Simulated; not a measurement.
HfTe₆Mo: competing structures

Computed with an electronic-structure code, DFT PBE, scalar-relativistic, plane waves, PAW. Settings: cutoff 420 eV, Γ-centred meshes spaced at most about 0.3 Å⁻¹, and about 0.25 Å⁻¹ or finer for metals (2π included), Gaussian smearing. No spin polarisation.

Energies over the elements count from the elements' standard structures at the same level, with no fitted energy shifts.

All energies are static (0 K, no zero-point motion). Larger cells and other orderings weren't all tried, so the list isn't exhaustive. The k mesh leaves some 4 meV/atom of noise in the energy of each metallic cell. Weakly bound directions are ill-defined at this level, which has no dispersion term (P3m1, P-6m2, P-31m), and this can change margins and order among such cells. These runs have no spin–orbit coupling, which can matter for Hf and Te. The reference form of Te is held partly by dispersion forces, which this level lacks.

Invented guesses were relaxed alike, and ends that match in structure were merged. ΔE counts from the first row. Coordination counts Te atoms around Hf and Mo (those within 1.25 times the shortest such distance or 1.15 times the sum of covalent radii).

```csv
#,reached from,type and space group,atoms,Å³/atom,coordination,ΔE (meV/atom),gap on mesh (eV)
1,a cell proposed by chemical analogy,P3m1 (No. 156),8,30.7,"Hf 6, Mo 6",0,0.00
2,LaPrAl6 type (P-6m2),P-6m2 (No. 187),8,41.1,"Hf 6, Mo 6",55,0.00
3,a cell proposed by chemical analogy,P-31m (No. 162),8,29.8,"Hf 6, Mo 6",59,0.00
4,a cell proposed by chemical analogy,P312 (No. 149),8,29.7,"Hf 6, Mo 6",95,0.00
```

The lowest: Space group P3m1 (No. 156), trigonal, a = 3.727 Å, c = 20.445 Å. Around Hf lie 6 Te at 2.86 Å; Te on its first site has 3 Te at 3.02 Å; Te on its second site is surrounded by 3 Te at 3.02 Å; Te on its third site has 3 Hf at 2.86 Å; Mo has 6 Te at 2.77 Å; 3 more sites not described. Its energy over the elements is −0.26 eV/atom. Whether it is stable depends on the other phases of the system, which aren't compared here. An observed structure of this formula, if there is one, may be missing.

```yaml
crystal:
  lattice:
    - [3.72662, 0.00000, 0.00000]
    - [-1.86331, 3.22735, 0.00000]
    - [0.00000, 0.00000, 20.44496]
  atoms:
    - { symbol: Hf, position: [0.00000, 0.00000, 0.99934] }
    - { symbol: Te, position: [0.00000, 0.00000, 0.62807] }
    - { symbol: Te, position: [0.33333, 0.66667, 0.73153] }
    - { symbol: Te, position: [0.66667, 0.33333, 0.90688] }
    - { symbol: Te, position: [0.33333, 0.66667, 0.09125] }
    - { symbol: Te, position: [0.66667, 0.33333, 0.27279] }
    - { symbol: Te, position: [0.66667, 0.33333, 0.44388] }
    - { symbol: Mo, position: [0.00000, 0.00000, 0.35826] }
```

The second: Space group P-6m2 (No. 187), hexagonal, a = 10.940 Å, c = 3.174 Å. Hf is surrounded by 6 Te at 2.91 Å and 2 Hf at 3.17 Å; Te on its first site has 2 Hf at 2.91 Å and 2 Te at 3.17 Å; Te on its second site has 2 Mo at 2.70 Å and 2 Te at 3.17 Å; Mo is surrounded by 6 Te at 2.70 Å and 2 Mo at 3.17 Å. Counting Te atoms around Hf and Mo, the first and the second both have Hf 6, Mo 6. The first holds Te–Te nets (shortest 3.02 Å); in the second the shortest Te–Te distance is 3.17 Å, near bonding range too. Cells relaxed within their symmetry can be saddle points. Some candidate types were left out of the draw beforehand, so a known form may be missing.
